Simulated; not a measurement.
The calculation used an electronic-structure code, DFT PBE, scalar-relativistic, plane waves, PAW. Settings: cutoff 420 eV, Γ-centred meshes spaced at most about 0.3 Å⁻¹, and about 0.25 Å⁻¹ or finer for metals (2π included), Gaussian smearing. No spin polarisation.

Each guess is relaxed in cell and atoms at zero pressure, on a coarse mesh first where it starts far from rest and then on a converged one. The steps can't lower the symmetry of the start, but it can rise. Energies are static (0 K, no zero-point motion).

Two unrelaxed guesses for Ru₂Pt:

A.

```cif
data_structure
_symmetry_space_group_name_H-M 'P6/mmm'
_symmetry_Int_Tables_number 191
_cell_length_a 3.6661
_cell_length_b 3.6661
_cell_length_c 3.6220
_cell_angle_alpha 90.000
_cell_angle_beta 90.000
_cell_angle_gamma 120.000
_cell_volume 42.16
loop_
_atom_site_label
_atom_site_type_symbol
_atom_site_symmetry_multiplicity
_atom_site_Wyckoff_symbol
_atom_site_fract_x
_atom_site_fract_y
_atom_site_fract_z
_atom_site_occupancy
Ru1 Ru 2 d 0.33333 0.66667 0.50000 1
Pt1 Pt 1 a 0.00000 0.00000 0.00000 1
```

B.

```cif
data_structure
_symmetry_space_group_name_H-M 'Fm-3m'
_symmetry_Int_Tables_number 225
_cell_length_a 5.6753
_cell_length_b 5.6753
_cell_length_c 5.6753
_cell_angle_alpha 90.000
_cell_angle_beta 90.000
_cell_angle_gamma 90.000
_cell_volume 182.80
loop_
_atom_site_label
_atom_site_type_symbol
_atom_site_symmetry_multiplicity
_atom_site_Wyckoff_symbol
_atom_site_fract_x
_atom_site_fract_y
_atom_site_fract_z
_atom_site_occupancy
Ru1 Ru 8 c 0.25000 0.75000 0.75000 1
Pt1 Pt 4 a 0.00000 0.00000 0.00000 1
```

Problem. Where do they end, and which end is lower?

Solution. A ends lower, by 0.59 eV/atom. A: P6/mmm at 14.1 Å³/atom → P6/mmm at 14.7 Å³/atom; B: Fm-3m at 15.2 Å³/atom → Fm-3m (fluorite type) at 17.3 Å³/atom. Counting all near atoms (those within 1.25 times the shortest distance at each site; a plus sign parts nearer from farther groups), the end of A has Ru 11, Pt 14 and the end of B has Ru 4+6, Pt 8. End of A. Conventional cell: a = 4.349 Å, c = 2.696 Å. Ru is surrounded by 3 Ru at 2.51 Å, 2 Ru at 2.70 Å and 6 Pt at 2.85 Å; Pt is surrounded by 2 Pt at 2.70 Å and 12 Ru at 2.85 Å. End of B. Conventional cell: a = 5.922 Å. Ru is surrounded by 4 Pt at 2.56 Å and 6 Ru at 2.96 Å; Pt has 8 Ru at 2.56 Å.

Ends held by symmetry can be saddle points. Neither end is the lowest form computed: that has Ru and Pt ordered on fcc sites, space group I4/mmm (No. 139) and lies 277 meV/atom below the better end. Even the lowest of the cells shown lies +0.27 eV/atom against the elements. Spin–orbit coupling, which can matter for Pt, is left out. Some structure types and database cells were kept out of the candidates from the start, so a known form may be missing.
